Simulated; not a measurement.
Computed with DFT PBE, scalar-relativistic, plane waves, PAW. Several structures of CsAs₃ were relaxed, and the powder pattern of one of them was computed from 10° to 70° in 2θ (λ = 1.5406 Å; lines under 1 % are left out).

Cu Kα1 powder pattern (kinematic, no thermal factors).
```json
{"2θ (°)": "13.77", "relative intensity": "28"}
{"2θ (°)": "21.21", "relative intensity": "38"}
{"2θ (°)": "23.97", "relative intensity": "28"}
{"2θ (°)": "27.74", "relative intensity": "17"}
{"2θ (°)": "32.21", "relative intensity": "100"}
{"2θ (°)": "32.42", "relative intensity": "36"}
{"2θ (°)": "35.38", "relative intensity": "5"}
{"2θ (°)": "36.98", "relative intensity": "27"}
{"2θ (°)": "40.72", "relative intensity": "14"}
{"2θ (°)": "43.19", "relative intensity": "10"}
{"2θ (°)": "45.38", "relative intensity": "26"}
{"2θ (°)": "49.07", "relative intensity": "5"}
{"2θ (°)": "49.99", "relative intensity": "22"}
{"2θ (°)": "51.22", "relative intensity": "5"}
{"2θ (°)": "51.65", "relative intensity": "3"}
{"2θ (°)": "54.03", "relative intensity": "41"}
{"2θ (°)": "57.30", "relative intensity": "4"}
{"2θ (°)": "57.71", "relative intensity": "18"}
{"2θ (°)": "60.05", "relative intensity": "5"}
{"2θ (°)": "61.94", "relative intensity": "5"}
{"2θ (°)": "63.00", "relative intensity": "1"}
{"2θ (°)": "65.48", "relative intensity": "4"}
{"2θ (°)": "66.64", "relative intensity": "4"}
{"2θ (°)": "67.01", "relative intensity": "8"}
{"2θ (°)": "67.40", "relative intensity": "4"}
{"2θ (°)": "67.89", "relative intensity": "4"}
```

Question: Which structure gives it?
A. Space group R-3m (No. 166), trigonal, a = 6.437 Å, c = 18.131 Å. Cs has 6 As at 3.81 Å and 6 As at 4.79 Å; As on a site of symmetry 3m is surrounded by 1 As at 2.20 Å and 3 Cs at 3.81 Å; As on a site of symmetry -3m has 2 As at 2.20 Å and 6 Cs at 4.79 Å.
B. Space group I4/mmm (No. 139), tetragonal, a = 4.946 Å, c = 8.568 Å. Cs is surrounded by 8 As at 3.27 Å and 4 As at 3.50 Å; As on a site of symmetry 4/mmm has 8 As at 3.27 Å and 4 Cs at 3.50 Å; around As on a site of symmetry -4m2 lie 4 As at 3.27 Å, 4 Cs at 3.27 Å and 4 As at 3.50 Å.
C. Space group P6_3/mmc (No. 194), hexagonal, a = 7.420 Å, c = 5.518 Å. Cs has 12 As at 3.77–3.95 Å; As has 2 As at 2.52 Å, 4 As at 3.12 Å and 4 Cs at 3.77–3.95 Å.
D. Space group Fm-3m (No. 225), cubic, a = 7.501 Å. Cs has 8 As at 3.25 Å and 6 As at 3.75 Å; As on a site of symmetry -43m is surrounded by 4 Cs at 3.25 Å, 4 As at 3.25 Å and 6 As at 3.75 Å; As on a site of symmetry m-3m is surrounded by 8 As at 3.25 Å and 6 Cs at 3.75 Å.

Answer: C. Its strongest line, at 2θ = 32.21°, has d = λ/(2 sin θ) = 2.777 Å and is the (2 0 1) reflection of the conventional P6_3/mmc cell with a = 7.420 Å, c = 5.518 Å. The others have their strongest lines at 27.7° (A); 33.0° (B); 33.8° (D).

The cells needn't be stable.
